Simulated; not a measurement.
# The valence band of BP as photoemission sees it, part 2 of 4

Wanted: projected DOS of BP, weighted into photoemission and X-ray emission spectra, at several levels of theory.

DFT, PBEsol, plane-wave PAW, default files, scalar-relativistic (the session's first sound run).

So far. Step 2 (Self-consistent run, DOS and bands): At this level the gap is 1.13 eV on the path.

### Step 3. With r²SCAN

This step: DFT, r2SCAN, plane-wave PAW, default files, scalar-relativistic.

The run is repeated with r²SCAN on the same cell, to see how much the levels hang on the functional.

Contents of input.yaml:

```yaml
crystal:
  lattice:
    - [0.0, 2.269, 2.269]
    - [2.269, 0.0, 2.269]
    - [2.269, 2.269, 0.0]
  atoms:
    - { symbol: P, position: [0.75, 0.75, 0.75] }
    - { symbol: B, position: [0.0, 0.0, 0.0] }
kpoints:
  mp_grid: { grid: [10, 10, 10] }
  band_path:
    path:
      - [[0.0, 0.0, 0.0], [-0.5, -0.5, 0.0], [-0.375, -0.375, 0.25]]
      - [[-0.375, 0.0, 0.375], [0.0, 0.0, 0.0], [0.0, 0.0, 0.5], [-0.5, -0.25, 0.25], [-0.5, -0.5, 0.0]]
    npoints: 15
scf:
  occupations: { method: fermi_dirac, width: 0.02 }
  n_extra_bands: 8
hamiltonian:
  xc: r2scan
  pseudopotentials: { kind: paw }
output:
  forces: true
  stress: true
  dos:
    projected: true
    de: 0.05
    e_range: [-36, 12]
    nscf_kmesh: { grid: [18, 18, 18] }
  fatbands: true
```

Launch:

```bash
> dft run input.yaml --threads 2 --pin off --max-ram 4096MiB --backend cpu --events-out ev --progress --plain --runs-dir out
```

Numbers of over 12 decimals in the logs are rounded to 6 here.

The program printed:

```text
[...]
Crystal: 2 atoms, lattice volume = 23.363 Å³
Basis set: ecut = 500 eV, 609 PW (Γ), exchange–correlation on 96×96×96 points (64 copies of the dense FFT grid, shifted against one another)
Bands: 12, of which v1, the nominal top of the filled ones, is band 4 counted from 1 (3 counted from 0)
Symmetry: 24 space group operations
[...]
k-points: 47 of 1000 (time reversal used)
[...]
SCF iter   1: F=—  HF=-916.651331 eV  |F-HF|=—  |Δ(HF+E_count)|=         —  Δρ=4.42e-3  dr2=2.33e-3  dr2_τ=1.31e-1  ethr=1.77e-3  ⟨swp⟩=6.3  Hψ=4613  notcnv=0
[...]
SCF iter   6: F=-916.687125 eV  HF=-916.687125 eV  |F-HF|=3.82e-9  |Δ(HF+E_count)|=   4.09e-8  Δρ=6.65e-6  dr2=4.56e-9  dr2_τ=3.40e-10  ethr=1.25e-9  ⟨swp⟩=10.0  Hψ=3325  notcnv=0
SCF 1 converged in 6 iterations: F = -916.687125 eV  dr2 = 4.56e-9
[...]
NSCF: frozen V_eff on 92 k-points
[...]
SCF converged after 6 iterations
Free energy (F): -916.687125 eV
[...]
Internal energy: -916.687125 eV  (E = F + TS)
E sigma→0 (E₀):  -916.687125 eV
Fermi energy:    9.935476 eV
[...]
--- Stress (GPa, compression-positive) ---
       -0.163936      -0.000000      -0.000000
       -0.000000      -0.163936       0.000000
       -0.000000       0.000000      -0.163936
  P = ⅓ Tr σ = -0.1639 GPa (-1.639 kbar)
--- Band table (eV; the first three rows and the last of 47) ---
  k-point 0: bands = [-7.0424, 9.2343, 9.2343, 9.2343, 12.8345, 12.8345, 12.8345, 17.2142, ... 4 higher]
  k-point 1: bands = [-6.8531, 7.8581, 8.9206, 8.9206, 13.2691, 13.2691, 13.3292, 17.7567, ... 4 higher]
  k-point 2: bands = [-6.2924, 5.3904, 8.3258, 8.3258, 13.5792, 14.0340, 14.0340, 19.0083, ... 4 higher]
  k-point 46: bands = [-1.6265, 0.5425, 3.4409, 3.6116, 14.1892, 15.0250, 17.9719, 18.4868, ... 4 higher]
```

Elapsed: 6.8 s, on 2 threads of Arm Neoverse V1, shared host; peak memory 0.34 GiB; 13 s of CPU time.

Numbers from this step:

```
free energy                                    : -916.6871 eV
Fermi energy                                   : 9.935 eV
pressure                                       : -0.1639 GPa
gap on the k-mesh                              : 1.416 eV
share of occupied states in no projected shell : 0.0073 of the occupied states in the window
gap on the path                                : 1.416 eV
least direct gap on the path                   : 3.600 eV
```

The electronic bands at the labelled points (eV, zero at the valence-band maximum; v1 is the highest filled band, c1 the lowest empty one):

```csv
point,v4,v3,v2,v1,c1,c2,c3
Γ,-16.28,0.00,0.00,0.00,3.60,3.60,3.60
0.53 of the way,-14.51,-4.32,-3.08,-3.08,1.90,4.92,8.62
X,-11.11,-9.14,-4.36,-4.36,1.50,1.90,12.96
0.53 of the way,-11.05,-9.01,-5.42,-4.17,1.87,3.45,12.02
U,-11.14,-8.71,-6.51,-3.71,2.38,6.42,10.36
jump to K,-11.14,-8.71,-6.51,-3.71,2.38,6.42,10.36
0.53 of the way,-14.76,-4.82,-3.76,-1.00,4.97,5.16,6.27
Γ,-16.28,0.00,0.00,0.00,3.60,3.60,3.60
0.47 of the way,-15.26,-4.69,-1.10,-1.10,4.33,4.98,4.98
L,-12.78,-9.52,-1.87,-1.87,4.10,4.99,4.99
0.47 of the way,-12.17,-8.99,-4.54,-3.12,4.49,5.43,8.44
W,-10.83,-8.63,-5.94,-5.74,5.74,7.16,7.78
0.53 of the way,-10.99,-8.95,-5.11,-5.04,2.95,3.46,11.12
X,-11.11,-9.14,-4.36,-4.36,1.50,1.90,12.96
```

Of the projections kept (P s, P p, B s, B p, not projected), the largest for each band there; the rest of the weight can lie on other orbitals:

```csv
point,v4,v3,v2,v1,c1,c2,c3
Γ,P s 0.51,B p 0.55,B p 0.55,B p 0.55,P p 0.58,P p 0.58,P p 0.58
X,P s 0.55,P p 0.59,P p 0.53,P p 0.53,B s 0.45,B p 0.45,B p 0.41
U,P s 0.56,P p 0.53,P p 0.54,P p 0.52,B p 0.25,not projected 0.43,B p 0.41
K,P s 0.56,P p 0.53,P p 0.54,P p 0.52,B p 0.25,not projected 0.43,B p 0.41
Γ,P s 0.51,B p 0.55,B p 0.55,B p 0.55,P p 0.58,P p 0.58,P p 0.58
L,P s 0.50,P p 0.54,P p 0.50,P p 0.50,B s 0.42,P p 0.41,P p 0.41
```

The electronic bands as a text plot (rows in eV, shown from -8.0 to 3.6 only):

```
    3.4 |+++     +          +                                +
    2.9 |   ++    +    +  ++                                  +
    2.4 |          +     +                                    ++
    1.9 |     +++   +++++                                      ++
    1.4 |        ++++++                                         +
    0.9 |
    0.5 |
    0.0 |*                          *****
   -0.5 | *                      *** *  ***
   -1.0 |  *                        **     **
   -1.5 |   *                  **   *    *   **
   -2.0 |    *                *    *           *****
   -2.4 |                    *    **               **
   -2.9 |     **           **    *        *         **
   -3.4 |     * *         *       *                   *
   -3.9 |        **     **       *         *         * *
   -4.4 |      *   *****        *                       *       *
   -4.9 |                      *            *         *       **
   -5.3 |       *      *      * *                      * *  **
   -5.8 |        *      *    *                          * ***
   -6.3 |                *  *  *             *           *
   -6.8 |         *       **  *
   -7.3 |                    *                *
   -7.8 |                   *
         Γ           X  U|K            Γ         L        W     X
```

This run's widths, added to any smearing of the DOS itself: Gaussian 0.6 eV, Lorentzian 0.05 eV plus 0.08 an eV of depth. Table of intensity by binding energy, zero at the valence-band maximum; values in % of the maximum within 13 eV:

```
binding energy (eV)  21.2 eV  40.8 eV  100 eV  1486.7 eV  8047.8 eV
                 -1     1.51     1.75    1.76       1.34      0.787
                  0     7.44     7.30    6.59       3.87       1.57
                  1     36.4     34.7    31.7       17.3       5.75
                  2     80.0     76.7    72.6       40.0       13.1
                  3     95.8     93.8    91.5       52.8       19.1
                  4     99.5     99.8    99.9       60.5       24.3
                  5     76.0     80.1    82.7       54.5       25.6
                  6     59.7     66.0    70.6       49.8       25.9
                  7     33.5     43.7    49.5       40.9       25.8
                  8     42.5     61.5    72.7       56.8       33.8
                  9     32.8     49.4    58.8       43.9       24.7
                 10     8.14     17.2    18.8       23.1       19.6
                 11     8.27     33.2    33.2       63.3       64.1
                 12        -     52.5    53.2       98.6       99.1
                 13        -     50.5    52.1       89.9       88.6
                 14        -     37.6    39.1       63.9       62.0
                 15        -     26.1    27.4       43.8       42.2
                 16        -     13.9    14.8       23.6       22.7
                 17        -     5.43    5.76       9.11       8.74
```

Maxima picked by a test of local sharpness, so broad peaks and shoulders can be missing; peaks within 0.45 eV of a curve's cut are left out. Valence peaks, by row:

| photon energy (eV) | binding energy (eV) | height (% of the maximum within 13 eV) | main shell | its share (%) |
| --- | --- | --- | --- | --- |
| 21.2 | 8.399 | 47.22 | B 2p | 42.55 |
| 21.2 | 3.849 | 100 | B 2p | 75.25 |
| 40.8 | 12.4 | 54.27 | B 2p | 33.57 |
| 40.8 | 8.449 | 69.99 | B 2s | 44.21 |
| 40.8 | 3.899 | 100 | B 2p | 61.17 |
| 100 | 12.45 | 55.5 | P 3s | 51.94 |
| 100 | 8.449 | 83.77 | P 3p | 53.49 |
| 100 | 3.999 | 100 | P 3p | 72.61 |
| 1487 | 12.3 | 100 | P 3s | 88.66 |
| 1487 | 8.399 | 62.21 | P 3p | 44.78 |
| 1487 | 4.099 | 60.7 | P 3p | 74.07 |
| 8048 | 12.25 | 100 | P 3s | 96.22 |
| 8048 | 8.299 | 35.1 | P 3s | 66.58 |

Spectra as before, but with a recipe of its own (widths, and in some runs the light), which changes peak heights and what is resolved: Gaussian 0.6 eV, Lorentzian 0.05 eV plus 0.08 times the binding energy, linear light, analyser at 54.7°, Fermi edge at 20 K; some photon energies differ too.

Side by side:

```
                         quantity  this run  base run  difference
             gap on the path (eV)    1.4163    1.1348       0.281
least direct gap on the path (eV)    3.6002    3.3623       0.238
           gap on the k-mesh (eV)    1.4163    1.1348       0.282
```

The two runs differ clearly in the gap on the k-mesh: 1.42 eV against 1.13 eV.

At this level the gap is 1.42 eV on the path.

### Step 4. A hybrid functional

This step: DFT, HSE06, plane-wave PAW, default files, scalar-relativistic.

Exact exchange corrects much of the semilocal gap error, at a far higher cost.

input.yaml, the sections that differ from step 3:

```yaml
kpoints:
  mp_grid: { grid: [8, 8, 8] }
hamiltonian:
  xc: hse06
  pseudopotentials: { kind: paw }
output:
  forces: true
  dos:
    projected: true
    de: 0.05
    e_range: [-36, 12]
    method: { smearing: { sigma: 0.15, scheme: gaussian } }
# crystal, scf: as in step 3
```

The program printed:

```text
[...]
Crystal: 2 atoms, lattice volume = 23.363 Å³
Basis set: ecut = 420 eV, 459 PW (Γ), exchange–correlation on 48×48×48 points (8 copies of the dense FFT grid, shifted against one another)
Bands: 12, of which v1, the nominal top of the filled ones, is band 4 counted from 1 (3 counted from 0)
Symmetry: 24 space group operations
[...]
k-points: 29 of 512 (time reversal used)
[...]
SCF iter   1: F=—  HF=-912.440317 eV  |F-HF|=—  |Δ(HF+E_count)|=         —  Δρ=1.15e-3  dr2=1.67e-4  ethr=1.77e-3  ⟨swp⟩=6.7  Hψ=1715  notcnv=0
[...]
SCF iter   2: F=-912.440409 eV  HF=-912.440378 eV  |F-HF|=3.05e-5  |Δ(HF+E_count)|=   6.18e-5  Δρ=5.20e-4  dr2=2.30e-5  ethr=2.09e-6  ⟨swp⟩=3.2  Hψ=712  notcnv=0  defer=19
SCF 1 stopped early in 2 iterations: F = -912.440409 eV  dr2 = 2.30e-5
[...]
Exchange kernel: α = 0.2500, screened, ω = 0.2079 Å⁻¹, Wigner–Seitz truncation, v(0) = 1046.8274 eV·Å³, q-mesh 8×8×8, nearest image of the exchange supercell L = 25.67 Å, pair-density grid 12×12×12, without the augmentation charges, whose exchange is taken in its separable form by FFT convolution over the k-point mesh (sized by the pseudopotential files, 18×18×18 at the most), smooth part of the exact exchange by density-matrix convolution
Frozen-core exchange: fock
SCF iter   1: F=—  HF=-913.128404 eV  |F-HF|=—  |Δ(HF+E_count)|=         —  Δρ=4.34e-3  dr2=2.57e-3  ethr=2.87e-6  ⟨swp⟩=6.2  Hψ=1668  notcnv=0
[...]
SCF iter   5: F=-913.129258 eV  HF=-913.129258 eV  |F-HF|=5.79e-7  |Δ(HF+E_count)|=   2.20e-5  Δρ=7.84e-5  dr2=1.13e-6  ethr=1.38e-8  ⟨swp⟩=3.1  Hψ=595  notcnv=0
SCF 2 stopped early in 5 iterations: F = -913.129258 eV  dr2 = 1.13e-6
[...]
hybrid outer 1: dexx = +2.245e-3 eV, tail = 3.37e-6 eV
[...]
Frozen-core exchange: fock
SCF iter   1: F=—  HF=-913.129248 eV  |F-HF|=—  |Δ(HF+E_count)|=         —  Δρ=1.60e-5  dr2=1.09e-7  ethr=2.11e-7  ⟨swp⟩=4.8  Hψ=909  notcnv=0
[...]
SCF iter   2: F=-913.129248 eV  HF=-913.129248 eV  |F-HF|=1.83e-10  |Δ(HF+E_count)|=   1.34e-8  Δρ=5.27e-6  dr2=5.00e-9  ethr=7.78e-10  ⟨swp⟩=3.0  Hψ=567  notcnv=0
SCF 3 converged in 2 iterations: F = -913.129248 eV  dr2 = 5.00e-9
  Residual-converged pass: ⟨swp⟩=2.2  Hψ=477  notcnv=0  max |occ|·‖R‖ = 5.2e-6 eV (tolerance 6.7e-6 eV)  dr2=5.04e-9  dr2_onsite=1.11e-10  max |Δocc| = 0.0e0
hybrid outer 2: dexx = +2.274e-8 eV, tail = 1.05e-8 eV, Δε = 1.62e-3 eV (about 1.36e-4 eV left of the loop's levels)
hybrid SCF converged: 2 outer / 7 inner (+2 warm-up), last move |dexx| = 2.27e-8 eV, tail = 1.05e-8 eV
Stability not checked: this state was not tested for a lower state beside it, because the functional holds exact exchange (a hybrid, or Hartree-Fock), whose exchange loop this test does not read (fock_operator; see scf.lower_state_search)
Free energy (F): -913.129248 eV
Frozen-core exchange: fock
[...]
Internal energy: -913.129248 eV  (E = F + TS)
E sigma→0 (E₀):  -913.129248 eV
Fermi energy:    9.844135 eV
[...]
--- Band table (eV; the first three rows and the last of 29) ---
  k-point 0: bands = [-8.2402, 8.8514, 8.8514, 8.8514, 13.1897, 13.1897, 13.1897, 17.5344, ... 4 higher]
  k-point 1: bands = [-7.9317, 6.8543, 8.4000, 8.4000, 13.7296, 13.8200, 13.8200, 18.3575, ... 4 higher]
  k-point 2: bands = [-7.0256, 3.5282, 7.6422, 7.6422, 13.8093, 14.6491, 14.6491, 19.8486, ... 4 higher]
  k-point 28: bands = [-2.5424, -0.1630, 2.6588, 2.8774, 15.1748, 16.6090, 17.3720, 17.5696, ... 4 higher]
```

It took 11 s on 2 threads; peak memory 1.1 GiB; 20 s of CPU time.

Numbers from this step:

- free energy: -913.1292 eV
- Fermi energy: 9.844 eV
- gap on the k-mesh: 2.000 eV
- share of occupied states in no projected shell: 0.0068 of the occupied states in the window

This run's widths, added to any smearing of the DOS itself: Gaussian 0.45 eV, Lorentzian 0.05 eV plus 0.08 an eV of depth. Intensity against binding energy, zero at the valence-band maximum; values in % of the maximum within 13 eV:

```
binding energy (eV)  21.2 eV  60 eV  100 eV  1486.7 eV  5414.7 eV
                 -1     1.43   1.70    1.72       1.48      0.927
                  0     8.09   7.51    7.23       4.79       2.21
                  1     30.6   28.4    27.7       17.7       7.41
                  2     79.3   75.3    74.1       47.8       20.0
                  3     89.3   87.8    87.4       58.5       25.8
                  4     89.9   92.7    93.3       66.2       31.9
                  5     79.3   86.2    87.6       65.6       34.3
                  6     55.8   65.1    67.1       54.4       31.2
                  7     33.7   44.4    46.4       41.4       26.2
                  8     32.5   51.3    54.6       50.8       33.7
                  9     41.5   72.0    77.4       65.1       39.0
                 10     13.3   25.3    26.9       26.9       18.9
                 11     3.59   18.1    18.7       34.3       33.1
                 12        -   40.1    41.1       88.4       89.2
                 13        -   47.8    49.2       98.9       98.2
                 14        -   42.1    43.5       82.1       80.3
                 15        -   31.9    33.1       59.6       57.6
                 16        -   21.7    22.6       40.2       38.8
                 17        -   11.0    11.5       20.5       19.7
                 18        -   4.50    4.68       8.26       7.92
```

Spectra as before, but with a recipe of its own (widths, and in some runs the light), which changes peak heights and what is resolved: Gaussian 0.45 eV, Lorentzian 0.05 eV plus 0.08 times the binding energy, unpolarised light, analyser at 45°, Fermi edge at 300 K; some photon energies differ too.

The two runs compared:

```csv
quantity,this run,base run,difference
gap on the k-mesh (eV),1.9999,1.1348,0.865
```

One result that differs is the gap on the k-mesh, 2.00 eV against 1.13 eV.

[end of part 2 of 4]

[Logs are printed without paths, hosts, clocks, repeated set-up lines and the standing remarks that a program may print on its own settings, such as how far it seeks lower states.]

[Hosts, paths, dates, database ids (printed as entryN), source tags and the programs' standing remarks are cut or masked in the printed files.]

[Maps of the electrostatic potential energy from the program leave out the sawtooth potential of an applied field or a dipole correction, so their vacuum need not be flat; work functions include it.]

[Peak lists hold at most the 14 tallest peaks of each spectrum; further lines can be left out.]
